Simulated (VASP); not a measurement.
# EuS (Pm-3m) in VASP: band structure with PBE+U

Aim: the band structure of EuS with PBE+U.

All numbers are computed with VASP 6.6.1; they aren't measurements. Logs are shortened: lines on timing, memory, paths and dates and some standing lists are left out, and cuts for length are marked.

## (1) The structure

Symmetry: Pm-3m, No. 221, cubic system. Conventional cell: a = 3.650 Å, b = 3.650 Å, c = 3.650 Å, α = 90.00°, β = 90.00°, γ = 90.00°. Around Eu (site symmetry m-3m) lie 8 S at 3.16 Å. S (site symmetry m-3m) has 8 Eu at 3.16 Å as nearest neighbours.

The cell was built by a generator and needn't be a form met in nature.

## (2) Band structure, PBE+U, non-collinear spin, ferromagnetic start, spin-orbit coupling

Contents of POSCAR:

```
EuS
1.0
    3.6498096200      0.0000000000      0.0000000000
    0.0000000000      3.6498096200      0.0000000000
    0.0000000000      0.0000000000      3.6498096200
Eu S
1 1
Direct
    0.0000000000      0.0000000000      0.0000000000
    0.5000000000      0.5000000000      0.5000000000
```

Contents of INCAR.step1:

```
SYSTEM = EuS
ALGO = Normal ; EDIFF = 1E-6
ENCUT = 520 ; GGA = PE
GGA_COMPAT = .FALSE. ; ISIF = 2
ISMEAR = 0 ; LASPH = .TRUE.
LCHARG = .TRUE. ; LDAU = .TRUE.
LDAUJ = 0 0 ; LDAUL = 3 -1
LDAUPRINT = 1 ; LDAUTYPE = 2
LDAUU = 6 0 ; LMAXMIX = 6
LORBIT = 11 ; LORBMOM = .TRUE.
LREAL = .FALSE. ; LSORBIT = .TRUE.
LWAVE = .FALSE. ; MAGMOM = 0 0 7 0 0 0
NELM = 150 ; PREC = Accurate
SIGMA = 0.02
```

Contents of KPOINTS.step1:

```
k-points
0
G
  8 8 8
  0 0 0
```

Contents of INCAR.step2:

```
SYSTEM = EuS
ALGO = Normal ; EDIFF = 1E-6
ENCUT = 520 ; GGA = PE
GGA_COMPAT = .FALSE. ; ICHARG = 11
ISIF = 2 ; ISMEAR = 0
LASPH = .TRUE. ; LCHARG = .FALSE.
LDAU = .TRUE. ; LDAUJ = 0 0
LDAUL = 3 -1 ; LDAUPRINT = 1
LDAUTYPE = 2 ; LDAUU = 6 0
LMAXMIX = 6 ; LORBIT = 11
LORBMOM = .TRUE. ; LREAL = .FALSE.
LSORBIT = .TRUE. ; LWAVE = .FALSE.
MAGMOM = 0 0 7 0 0 0 ; NELM = 150
PREC = Accurate ; SIGMA = 0.05
```

Contents of KPOINTS.step2:

```
path GXMGRX,MR
20
line-mode
reciprocal
 0.0000000000  0.0000000000  0.0000000000  G
 0.0000000000  0.5000000000  0.0000000000  X

 0.0000000000  0.5000000000  0.0000000000  X
 0.5000000000  0.5000000000  0.0000000000  M

 0.5000000000  0.5000000000  0.0000000000  M
 0.0000000000  0.0000000000  0.0000000000  G

 0.0000000000  0.0000000000  0.0000000000  G
 0.5000000000  0.5000000000  0.5000000000  R

 0.5000000000  0.5000000000  0.5000000000  R
 0.0000000000  0.5000000000  0.0000000000  X

 0.5000000000  0.5000000000  0.0000000000  M
 0.5000000000  0.5000000000  0.5000000000  R
```

Potentials or basis: VASP PAW PBE potentials, release 64 (Eu, S).

Launch:

```bash
cat potpaw_PBE.64/Eu/POTCAR potpaw_PBE.64/S/POTCAR > POTCAR
cp INCAR.step1 INCAR
cp KPOINTS.step1 KPOINTS
mpirun -np 1 vasp_ncl > vasp.out
cp INCAR.step2 INCAR
cp KPOINTS.step2 KPOINTS
mpirun -np 1 vasp_ncl > vasp.out
```

OUTCAR:

```text
SYSTEM = EuS
   EDIFF = 1E-6
   ENCUT = 520
   GGA = PE
   ICHARG = 11
   ISIF = 2
   ISMEAR = 0
   LASPH = .TRUE.
   LORBIT = 11
   LREAL = .FALSE.
   LSORBIT = .TRUE.
   NELM = 150
   PREC = Accurate

 ion  position               nearest neighbor table
   1  0.000  0.000  0.000-   2 3.16   2 3.16   2 3.16   2 3.16   2 3.16   2 3.16   2 3.16   2 3.16

   2  0.500  0.500  0.500-   1 3.16   1 3.16   1 3.16   1 3.16   1 3.16   1 3.16   1 3.16   1 3.16

  LATTYP: Found a simple cubic cell.
 ALAT       =     3.6498096200

  Lattice vectors:

 A1 = (   3.6498096200,   0.0000000000,   0.0000000000)
 A2 = (   0.0000000000,   3.6498096200,   0.0000000000)
 A3 = (   0.0000000000,   0.0000000000,   3.6498096200)

Analysis of symmetry for initial positions (statically):
=====================================================================
 Subroutine PRICEL returns:
 Original cell was already a primitive cell.

 Routine SETGRP: Setting up the symmetry group for a
 simple cubic supercell.

 Subroutine GETGRP returns: Found 48 space group operations
 (whereof 48 operations were pure point group operations)
 out of a pool of 48 trial point group operations.

The static configuration has the point symmetry O_h .

Analysis of symmetry for dynamics (positions and initial velocities):
=====================================================================
 Subroutine PRICEL returns:
 Original cell was already a primitive cell.

 Routine SETGRP: Setting up the symmetry group for a
 simple cubic supercell.

 Subroutine GETGRP returns: Found 48 space group operations
 (whereof 48 operations were pure point group operations)
 out of a pool of 48 trial point group operations.

The dynamic configuration has the point symmetry O_h .

Analysis of structural, dynamic, and magnetic symmetry:
=====================================================================
 Subroutine PRICEL returns:
 Original cell was already a primitive cell.

 Routine SETGRP: Setting up the symmetry group for a
 simple cubic supercell.

 Subroutine GETGRP returns: Found  8 space group operations
 (whereof  8 operations were pure point group operations)
 out of a pool of 48 trial point group operations.

The overall configuration has the point symmetry C_4h.

 Subroutine INISYM returns: Found  8 space group operations
 (whereof  8 operations are pure point group operations),
 and found     1 'primitive' translations

----------------------------------------------------------------------------------------

                                     Primitive cell

  volume of cell :      48.6195

  direct lattice vectors                    reciprocal lattice vectors
     3.649809620  0.000000000  0.000000000     0.273986894  0.000000000  0.000000000
     0.000000000  3.649809620  0.000000000     0.000000000  0.273986894  0.000000000
     0.000000000  0.000000000  3.649809620     0.000000000  0.000000000  0.273986894

  length of vectors
     3.649809620  3.649809620  3.649809620     0.273986894  0.273986894  0.273986894

  position of ions in fractional coordinates (direct lattice)
     0.000000000  0.000000000  0.000000000
     0.500000000  0.500000000  0.500000000

  ion indices of the primitive-cell ions
   primitive index   ion index
                 1           1
                 2           2

----------------------------------------------------------------------------------------

 KPOINTS: path GXMGRX,MR

Interpolating k-points between supplied coordinates.

 Line segments in fractional coordinates (reciprocal lattice):
    0.000000  0.000000  0.000000  ...  0.000000  0.500000  0.000000
    0.000000  0.500000  0.000000  ...  0.500000  0.500000  0.000000
    0.500000  0.500000  0.000000  ...  0.000000  0.000000  0.000000
    0.000000  0.000000  0.000000  ...  0.500000  0.500000  0.500000
[... 159 lines left out ...]
  free energy    TOTEN  =       -18.86150610 eV

  energy without entropy =      -18.86150610  energy(sigma->0) =      -18.86150610

 E-fermi :   4.1853     XC(G=0): -10.0758

 val. band max:        3.9414281622   @ k =   0.5000   0.5000   0.0000
 cond. band min:       4.4108781961   @ k =   0.0000   0.0000   0.0000
 fundamental gap:      0.4694500340
 Fermi energy:         4.1853309398

 k-point     1 :       0.0000    0.0000    0.0000
  band No.  band energies     occupation
      1     -36.1808      1.00000
      2     -33.0540      1.00000
      3     -16.8950      1.00000
      4     -16.1956      1.00000
      5     -13.8071      1.00000
      6     -12.6784      1.00000
[... 901 lines left out ...]
     34      10.6567      0.00000
     35      10.7861      0.00000

 [... further k-points ...]

 [bands above 35 left out]

------------------------ aborting loop because EDIFF is reached ----------------------------------------

  FORCE on cell =-STRESS in cart. coord.  units (eV):
  Direction    XX          YY          ZZ          XY          YZ          ZX
  --------------------------------------------------------------------------------------
  -------------------------------------------------------------------------------------
  Total       -2.6556982     -2.6556982      2.5911948     -0.0000004      0.0000000      0.0000000
  in kB      -87.5142298    -87.5142298     85.3886236     -0.0000145      0.0000000      0.0000000
  external PRESSURE =     -29.8799453 kB  Pullay stress =       0.0000000 kB

 VOLUME and BASIS-vectors are now :
 -----------------------------------------------------------------------------
  energy-cutoff  :      520.00
  volume of cell :       48.62
      direct lattice vectors                 reciprocal lattice vectors
     3.649809620  0.000000000  0.000000000     0.273986894  0.000000000  0.000000000
     0.000000000  3.649809620  0.000000000     0.000000000  0.273986894  0.000000000
     0.000000000  0.000000000  3.649809620     0.000000000  0.000000000  0.273986894

 POSITION                                       TOTAL-FORCE (eV/Angst)
 -----------------------------------------------------------------------------------
      0.00000      0.00000      0.00000         0.000000      0.000000      0.000000
      1.82490      1.82490      1.82490         0.000000      0.000000      0.000000
 -----------------------------------------------------------------------------------
    total drift:                                0.000000     -0.000000     -0.000000

  FREE ENERGIE OF THE ION-ELECTRON SYSTEM (eV)
  ---------------------------------------------------
  free  energy   TOTEN  =       -18.8615060974 eV

  energy  without entropy=      -18.8615060974  energy(sigma->0) =      -18.86150610

 orbital moment (x)

 # of ion     p       d       f       tot
 ------------------------------------------------
  1        -0.000  -0.000   0.000  -0.000
  2         0.000   0.000   0.000   0.000
 ------------------------------------------------
           -0.000  -0.000   0.000  -0.000

 orbital moment (y)

 # of ion     p       d       f       tot
 ------------------------------------------------
  1        -0.000  -0.000   0.000   0.000
  2         0.000   0.000   0.000   0.000
 ------------------------------------------------
           -0.000  -0.000   0.000   0.000

 orbital moment (z)

 # of ion     p       d       f       tot
 ------------------------------------------------
  1        -0.012  -0.002  -0.000  -0.015
  2        -0.000   0.000   0.000  -0.000
 ------------------------------------------------
           -0.012  -0.002  -0.000  -0.015

 Spin-Orbit-Coupling matrix elements

 Ion:    1  E_soc:     -1.0979502
 l=   1
     0.0000000    -0.1494733    -0.1518950
    -0.1494733     0.0000000    -0.1494733
    -0.1518950    -0.1494733     0.0000000
 l=   2
     0.0000000    -0.0001079     0.0000000    -0.0001079    -0.0003659
    -0.0001079     0.0000000    -0.0001829    -0.0000945    -0.0000683
     0.0000000    -0.0001829     0.0000000    -0.0001829     0.0000000
    -0.0001079    -0.0000945    -0.0001829     0.0000000    -0.0000683
    -0.0003659    -0.0000683     0.0000000    -0.0000683     0.0000000
 l=   3
     0.0000000    -0.0050774     0.0000000     0.0000000     0.0000000    -0.0050434    -0.0024207
    -0.0050774     0.0000000    -0.0083165     0.0000000    -0.0083165    -0.0009820    -0.0050774
     0.0000000    -0.0083165     0.0000000    -0.0198918    -0.0002982    -0.0082980     0.0000000
     0.0000000     0.0000000    -0.0198918     0.0000000    -0.0198918     0.0000000     0.0000000
     0.0000000    -0.0083165    -0.0002982    -0.0198918     0.0000000    -0.0082980     0.0000000
    -0.0050434    -0.0009820    -0.0082980     0.0000000    -0.0082980     0.0000000    -0.0050434
    -0.0024207    -0.0050774     0.0000000     0.0000000     0.0000000    -0.0050434     0.0000000

 Ion:    2  E_soc:     -0.0019139
 l=   1
     0.0000000    -0.0002726    -0.0004118
    -0.0002726     0.0000000    -0.0002726
    -0.0004118    -0.0002726     0.0000000
 l=   2
     0.0000000     0.0000000     0.0000000     0.0000000     0.0000000
     0.0000000     0.0000000     0.0000000     0.0000000     0.0000000
     0.0000000     0.0000000     0.0000000     0.0000000     0.0000000
     0.0000000     0.0000000     0.0000000     0.0000000     0.0000000
     0.0000000     0.0000000     0.0000000     0.0000000     0.0000000
 l=   3
     0.0000000     0.0000000     0.0000000     0.0000000     0.0000000     0.0000000     0.0000000
     0.0000000     0.0000000     0.0000000     0.0000000     0.0000000     0.0000000     0.0000000
     0.0000000     0.0000000     0.0000000     0.0000000     0.0000000     0.0000000     0.0000000
     0.0000000     0.0000000     0.0000000     0.0000000     0.0000000     0.0000000     0.0000000
     0.0000000     0.0000000     0.0000000     0.0000000     0.0000000     0.0000000     0.0000000
     0.0000000     0.0000000     0.0000000     0.0000000     0.0000000     0.0000000     0.0000000
     0.0000000     0.0000000     0.0000000     0.0000000     0.0000000     0.0000000     0.0000000

 total charge

# of ion       s       p       d       f       tot
--------------------------------------------------
    1        2.019   5.799   0.237   6.855  14.910
    2        1.313   2.473   0.000   0.000   3.786
--------------------------------------------------
tot          3.332   8.272   0.237   6.855  18.696

 magnetization (x)

# of ion       s       p       d       f       tot
--------------------------------------------------
    1       -0.000   0.000  -0.000   0.000   0.000
    2        0.000   0.000   0.000   0.000   0.000
--------------------------------------------------
tot         -0.000   0.000  -0.000   0.000   0.000

 magnetization (y)

# of ion       s       p       d       f       tot
--------------------------------------------------
    1        0.000   0.000   0.000  -0.000  -0.000
    2       -0.000   0.000   0.000   0.000   0.000
--------------------------------------------------
tot         -0.000   0.000   0.000  -0.000  -0.000

 magnetization (z)

# of ion       s       p       d       f       tot
--------------------------------------------------
    1       -0.016  -0.111   0.044   6.799   6.716
    2       -0.004  -0.050   0.000   0.000  -0.054
--------------------------------------------------
tot         -0.020  -0.161   0.044   6.799   6.663
```

Wall time 12 min (1 thread of AMD EPYC 9R14 (Zen 4), shared host); peak memory 0.45 GiB.

What came out:

```
Net moment : 6.96 μB per cell
```

Moments on the atoms (μB; x, y, z):
```
Eu   0.00  0.00  6.72
S    0.00  0.00 -0.05
```

Caveat: the log is that of the step along the path at fixed density, whose energy, stress, charges and moments have no meaning; a cell with one magnetic atom can't hold antiferromagnetic order, which such compounds often take.
